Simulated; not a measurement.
Method: DFT PBE, scalar-relativistic, plane waves, PAW. Settings: cutoff 420 eV, Γ-centred meshes spaced at most about 0.3 Å⁻¹, and about 0.25 Å⁻¹ or finer for metals (2π included), Gaussian smearing. No spin polarisation.

Each guess is relaxed in cell and atoms at zero pressure, on a coarse mesh first where it starts far from rest and then on a converged one. The steps can't lower the symmetry of the start, but it can rise. Energies are static (0 K, no zero-point motion).

Two unrelaxed guesses for MoH3:

Guess 1.

```
CELL_PARAMETERS angstrom
0.00000 2.91892 2.91892
2.91892 0.00000 2.91892
2.91892 2.91892 0.00000
ATOMIC_POSITIONS crystal
H 0.25000 0.25000 0.25000
H 0.75000 0.75000 0.75000
H 0.50000 0.50000 0.50000
Mo 0.00000 0.00000 0.00000
```

Guess 2.

```
CELL_PARAMETERS angstrom
0.00000 3.01832 3.01832
3.01832 0.00000 3.01832
3.01832 3.01832 0.00000
ATOMIC_POSITIONS crystal
H 0.25000 0.25000 0.25000
H 0.75000 0.75000 0.75000
H 0.50000 0.50000 0.50000
Mo 0.00000 0.00000 0.00000
```

Question: Do they relax into the same structure? If not, which is lower?

Answer: Yes. Both fall into one structure. Guess 1: Fm-3m at 12.4 Å³/atom → Fm-3m (BiF3 (D0_3) type) at 5.8 Å³/atom; Guess 2: Fm-3m at 13.7 Å³/atom → Fm-3m (BiF3 (D0_3) type) at 5.8 Å³/atom. Conventional cell: a = 4.517 Å. Around H on a site of symmetry -43m lie 4 H at 1.96 Å, 4 Mo at 1.96 Å and 6 H at 2.26 Å; H on a site of symmetry m-3m is surrounded by 8 H at 1.96 Å and 6 Mo at 2.26 Å; around Mo lie 8 H at 1.96 Å and 6 H at 2.26 Å.

```cif
data_structure
_symmetry_space_group_name_H-M 'Fm-3m'
_symmetry_Int_Tables_number 225
_cell_length_a 4.5170
_cell_length_b 4.5170
_cell_length_c 4.5170
_cell_angle_alpha 90.000
_cell_angle_beta 90.000
_cell_angle_gamma 90.000
_cell_volume 92.16
loop_
_atom_site_label
_atom_site_type_symbol
_atom_site_symmetry_multiplicity
_atom_site_Wyckoff_symbol
_atom_site_fract_x
_atom_site_fract_y
_atom_site_fract_z
_atom_site_occupancy
H1 H 8 c 0.25000 0.75000 0.75000 1
H2 H 4 b 0.50000 0.00000 0.00000 1
Mo1 Mo 4 a 0.00000 0.00000 0.00000 1
```

Ends held by symmetry can be saddle points. This end isn't the lowest form computed: that has space group I-4m2 (No. 119) and lies 283 meV/atom below it. Even the lowest of the cells shown lies +0.41 eV/atom against the elements. Some structure types and database cells were kept out of the candidates from the start, so a known form may be missing.
